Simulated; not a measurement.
# Th2SbN2 (La2O2Te type): equation of state

The task here is to estimate one member of a computed series from the others.

Program: an electronic-structure code. Level of theory: DFT PBE, scalar-relativistic, plane waves, PAW. These are calculated values, not measurements.

1 further run of the same task is left out (it didn't finish).

### The system as given

The structure is tetragonal, space group I4/mmm (No. 139). The conventional cell has a = 4.057 Å, b = 4.057 Å, c = 13.884 Å, α = 90.00°, β = 90.00°, γ = 90.00°. Th (site symmetry 4mm) is surrounded by 4 N at 2.34 Å. N (site symmetry -4m2) is surrounded by 4 Th at 2.34 Å. Around Sb (site symmetry 4/mmm) lie 8 Th at 3.68 Å and 8 N at 4.02 Å and 4 Sb at 4.06 Å.

Structure file:

```xyz
5
Lattice="-2.0283 2.0283 6.9421 2.0283 -2.0283 6.9421 2.0283 2.0283 -6.9421" Properties=species:S:1:pos:R:3 pbc="T T T"
Th    0.0000    0.0000    4.6290
Th    0.0000    0.0000    9.2552
N     0.0000    2.0283    3.4710
N     2.0283    0.0000    3.4710
Sb    0.0000    0.0000    0.0000
```

An earlier run at PBE left this cell at 22.849 Å³/atom and 0.00 GPa (10×10×10 mesh).

Volume factors to run: 0.980, 1.020, 0.960, 1.040, 1.070, 1.100, 0.945.

The first run:

input.yaml

```yaml
crystal:
  lattice:
    - [-2.0147306915, 2.0147306915, 6.8954981593]
    - [2.0147306915, -2.0147306915, 6.8954981593]
    - [2.0147306915, 2.0147306915, -6.8954981593]
  atoms:
    - { symbol: Th, position: [0.333398314, 0.333398314, 0.0] }
    - { symbol: Th, position: [0.666601686, 0.666601686, 0.0] }
    - { symbol: "N", position: [0.75, 0.25, 0.5] }
    - { symbol: "N", position: [0.25, 0.75, 0.5] }
    - { symbol: Sb, position: [0.0, 0.0, 0.0] }
basis:
  ecutwfc: 420
  ecutrho_ratio: 4
kpoints:
  mp_grid: { grid: [10, 10, 10] }
hamiltonian:
  xc: pbe
scf:
  occupations: { method: gaussian, width: 0.05 }
output:
  forces: true
  stress: true
  eigenvalues: true
relax:
  f_tol: 0.01
  max_steps: 40
  cell: { stress_tol: 0.1, fix: [volume] }
```

Command:

```console
dft run input.yaml --threads 4 --pin off --max-ram 8192MiB --backend cpu --events-out ev --progress --plain --runs-dir out
```

Steps of the session up to this table: At 0.980 of the relaxed volume; Scaling the volume by 1.020; Volume × 0.960; At 1.040 of the relaxed volume; At 1.070 of the relaxed volume; At 1.100 of the relaxed volume; Volume × 0.945.

One of the session's tables, all rows but one given; the rest of the session is left out.

It belongs to the step «Energy and pressure against volume». 

| volume (Å³/atom) | energy (meV/atom) | pressure (GPa) |
| --- | --- | --- |
| 21.592 | 16.32 | 4.37 |
| 21.935 | 8.40 | 3.05 |
| 22.392 | 2.02 | 1.45 |
| 22.849 | 0.00 | 0.00 |
| 23.306 | 1.89 | -1.31 |
| 23.763 | ? | ? |
| 24.448 | 21.29 | -4.02 |
| 25.134 | 41.36 | -5.33 |

Estimate the missing values for volume (Å³/atom) = 23.763.

Worked estimate for «energy (meV/atom)». A straight line through the neighbours (23.306, 1.89) and (24.448, 21.29) gives 1.89 + (21.29 − 1.89) × (23.763 − 23.306) / (24.448 − 23.306) = 9.65; a parabola fitted to 4 rows on both sides gives 7.49.

The run gave: energy (meV/atom): 7.31; pressure (GPa): -2.48. In «energy (meV/atom)» the line misses by +2.34 and the parabola by +0.18.

Wall times with 5 atoms in the input, where recorded: PBE fixed-volume relaxation (7 runs), 30 to 38 s each; PBE single point, 37 s. They ran on 4 threads of Arm Neoverse V2. The times give a sense of scale, and aren't a controlled comparison. The hosts were shared, so the times are rough. The program was a development build.
